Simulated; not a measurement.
## Property card for Sn3PbS4

The calculation used DFT PBE, scalar-relativistic, plane waves, PAW.

Cutoff 420 eV; k points 4×4×8 on the computed 8-atom cell (Γ-centred); Gaussian smearing, width 0.02 eV; no spin polarisation.

The structure is relaxed at this level of theory with its symmetry kept, and needn't be the ground state of this composition.

```cif
data_structure
_symmetry_space_group_name_H-M 'Cm'
_symmetry_Int_Tables_number 8
_cell_length_a 12.4506
_cell_length_b 8.2833
_cell_length_c 4.2010
_cell_angle_alpha 90.000
_cell_angle_beta 107.054
_cell_angle_gamma 90.000
_cell_volume 414.21
loop_
_atom_site_label
_atom_site_type_symbol
_atom_site_symmetry_multiplicity
_atom_site_Wyckoff_symbol
_atom_site_fract_x
_atom_site_fract_y
_atom_site_fract_z
_atom_site_occupancy
Sn1 Sn 4 b 0.74329 0.75358 0.06089 1
Sn2 Sn 2 a 0.00410 0.00000 0.39086 1
Pb1 Pb 2 a 0.49544 0.00000 0.39323 1
S1 S 4 b 0.52663 0.25498 0.93138 1
S2 S 2 a 0.22415 0.00000 0.61412 1
S3 S 2 a 0.72538 0.00000 0.61483 1
```

```json
{
  "Space group": "Cm (No. 8)",
  "Volume per atom": "25.89 Å³",
  "Formation energy from the elements' standard states (uncorrected)": "-0.461 eV/atom",
  "Kohn–Sham band gap": "0.60 eV, indirect from (0.385, 0.385, 0.424) to Y2",
  "Orbital (Löwdin) character of the top 1 eV of the valence band": "S 3p 61 %, Sn 5s 18 %, Sn 5p 13 %",
  "Orbital (Löwdin) character of the lowest 1 eV of the conduction band": "Sn 5p 47 %, Pb 6p 20 %, S 3p 13 %, S 3s 10 %",
  "Electron masses at the edge by direction of the standard setting (m_e; one valley, along these axes only; no spin-orbit coupling)": "x: 0.10; y: 0.84; z: 0.59",
  "Hole masses at the edge by direction of the standard setting (m_e; one valley, along these axes only; no spin-orbit coupling)": "x: 0.57; y: 0.13; z: 0.29",
  "Bader charge by site (e)": "Sn (2 in the cell) 0.97, Sn (1 in the cell) 1.01, Pb (1 in the cell) 0.97, S (2 in the cell) -0.98, S (1 in the cell) -0.99, S (1 in the cell) -0.96"
}
```

Spin-orbit coupling is left out, which matters for the bands of heavy elements. The cell holds layers, chains or molecules and no dispersion correction was added, so their binding is poorly described.

The cell was found from a structure generator's guess, not taken from experiment. Kohn–Sham gaps at this level usually fall short of measured ones. Löwdin shares on free-atom orbitals overweight diffuse shells in the empty bands.

Wall times with 8 atoms in the input, where recorded: PBE cell relaxation, 3 min; PBE single point, 5.4 min. They ran on one thread of Intel Xeon Platinum 8259CL (Skylake/Cascade Lake). Launch command: `dft run input.yaml --threads 1 --pin off --max-ram 2560MiB --backend cpu --events-out ev --progress --plain --runs-dir out`. This isn't a like-for-like benchmark. The hosts were shared, and the program was a development build.
